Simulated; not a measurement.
All numbers below come from DFT PBE, scalar-relativistic, plane waves, PAW. All cells share a 420 eV cutoff and Γ-centred k meshes spaced at most about 0.3 Å⁻¹ (about 0.25 or finer for metals, 2π included). No spin polarisation.

Each guess is relaxed in cell and atoms at zero pressure, on a coarse mesh first where it starts far from rest and then on a converged one. The steps can't lower the symmetry of the start, but it can rise. Energies are static (0 K, no zero-point motion).

Two unrelaxed guesses for Al₂Cl₂F:

Guess 1.

```
Al Cl F
1.0
     4.27535    0.00000    0.00000
     0.00000    4.27535    0.00000
     0.00000    0.00000    5.78225
Al Cl F
2 2 1
Direct
  0.50000 0.50000 0.73358
  0.50000 0.50000 0.26642
  0.00000 0.50000 0.50000
  0.50000 0.00000 0.50000
  0.50000 0.50000 0.00000
```

Guess 2.

```
Al Cl F
1.0
     5.18499    0.00000    0.00000
     0.00000    5.18499    0.00000
     0.00000    0.00000    3.82100
Al Cl F
2 2 1
Direct
  0.00000 0.50000 0.71255
  0.50000 0.00000 0.71255
  0.00000 0.50000 0.13854
  0.50000 0.00000 0.13854
  0.00000 0.00000 0.74904
```

Question: Do they relax into the same structure? If not, which is lower?

Answer: No. Guess 1 ends lower, by 22 meV/atom. Guess 1: P4/mmm at 21.1 Å³/atom → P4/mmm at 33.0 Å³/atom; Guess 2: P4mm at 20.5 Å³/atom → P4/mmm at 20.0 Å³/atom. Counting Cl or F atoms around Al (for each partner element, those within 1.25 times its shortest distance or 1.15 times the sum of covalent radii, where it is the nearest in units of that sum or under 1.3; a plus sign parts groups by distance over the sum of covalent radii), the end of guess 1 has Al 1+4 and the end of guess 2 has Al 2+2. End of guess 1. Conventional cell: a = 5.137 Å, c = 6.246 Å. Around Al lie 1 F at 1.88 Å, 1 Al at 2.48 Å and 4 Cl at 2.85 Å; around Cl lie 4 Al at 2.85 Å; F is surrounded by 2 Al at 1.88 Å. End of guess 2. Conventional cell: a = 4.587 Å, c = 4.743 Å. Al has 2 F at 2.29 Å and 2 Cl at 2.37 Å; Cl is surrounded by 2 Al at 2.37 Å; around F lie 4 Al at 2.29 Å.

Ends held by symmetry can be saddle points. Neither end is the lowest form computed: that has space group R-3m (No. 166) and lies 141 meV/atom below the better end. For metals, differences of a few meV/atom aren't resolved. Weakly bound directions are ill-defined at this level, which has no dispersion term (P4/mmm at 33.0 Å³/atom), and this can change margins and order among such cells. In P4/mmm at 33.0 Å³/atom, P4/mmm at 20.0 Å³/atom an odd number of electrons in the primitive cell allows no gap without spin; a larger cell or a magnetic state could open one. A magnetic state wasn't ruled out in cells without spin, among them P4/mmm at 33.0 Å³/atom, P4/mmm at 20.0 Å³/atom. Some candidate types were left out of the draw beforehand, so a known form may be missing.
